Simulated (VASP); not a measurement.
Set up this calculation in VASP 6.6.1, as the native input.

```yaml
Task: single point
Functional: r2SCAN
Potentials_or_basis: VASP PAW PBE potentials, release 64 (Zr_sv, B)
Cutoff: 520 eV
k_mesh: 6 × 6 × 2
Occupations: gaussian, width 0.1 eV
Spin: no spin polarisation
Dipole_correction: no
Further_INCAR_settings: ALGO = Normal; EDIFF = 1e-06; NBANDS = 49
```

Zr3B:

```xyz
8
Lattice="4.5104 0.0000 0.0000 -2.2552 3.9061 0.0000 0.0000 0.0000 8.1701" Properties=species:S:1:pos:R:3 pbc="T T T"
Zr    0.0000    0.0000    2.0425
Zr    0.0000    0.0000    6.1275
Zr    0.0000    2.6041    4.6588
Zr    2.2552    1.3020    0.5737
Zr    0.0000    2.6041    7.5963
Zr    2.2552    1.3020    3.5113
B     0.0000    2.6041    2.0425
B     2.2552    1.3020    6.1275
```

The cell was built by a generator and needn't be a form met in nature.

One way to write it, as run:

POSCAR

```
Zr3B
1.0
    4.5103865758      0.0000000000      0.0000000000
   -2.2551932879      3.9061093556      0.0000000000
    0.0000000000      0.0000000000      8.1700648322
Zr B
6 2
Direct
    0.0000000000      0.0000000000      0.2500000000
    0.0000000000      0.0000000000      0.7500000000
    0.3333333333      0.6666666667      0.5702239607
    0.6666666667      0.3333333333      0.0702239607
    0.3333333333      0.6666666667      0.9297760393
    0.6666666667      0.3333333333      0.4297760393
    0.3333333333      0.6666666667      0.2500000000
    0.6666666667      0.3333333333      0.7500000000
```

INCAR.step1

```
PREC = Accurate
ENCUT = 520
ISMEAR = 0
SIGMA = 0.1
LREAL = False
LASPH = True
NELM = 100
NBANDS = 49
GGA = PE
ALGO = Normal
EDIFF = 1E-4
LWAVE = True
LCHARG = False
```

INCAR.step2

```
PREC = Accurate
ENCUT = 520
EDIFF = 1E-6
ISMEAR = 0
SIGMA = 0.1
LREAL = False
LASPH = True
NELM = 100
ALGO = Normal
ISIF = 2
LWAVE = False
LCHARG = False
METAGGA = R2SCAN
LMIXTAU = True
NBANDS = 49
ISTART = 1
```

KPOINTS

```
Automatic mesh
0
Gamma
  6 6 2
```

Potentials or basis: VASP PAW PBE potentials, release 64 (Zr_sv, B).

Run with:

```bash
$ cat potpaw_PBE.64/Zr_sv/POTCAR potpaw_PBE.64/B/POTCAR > POTCAR
$ cp INCAR.step1 INCAR
$ mpirun -np 1 vasp_std > vasp.out
$ cp INCAR.step2 INCAR
$ mpirun -np 1 vasp_std > vasp.out
```

It gave:

The pressure is 0.2 GPa, the largest force is 0.006 eV/Å and the band gap on the k mesh is none (metal or under the smearing width).

Caveat: the k mesh is coarse (spacing up to 0.38 Å⁻¹), so the values aren't converged; the PAW data sets were made with another functional, which shifts forces and pressure a little.

Run time: 2.7 min on 1 thread of Intel(R) Xeon(R) 6975P-C (Granite Rapids), on a shared host, peak memory 0.34 GiB.
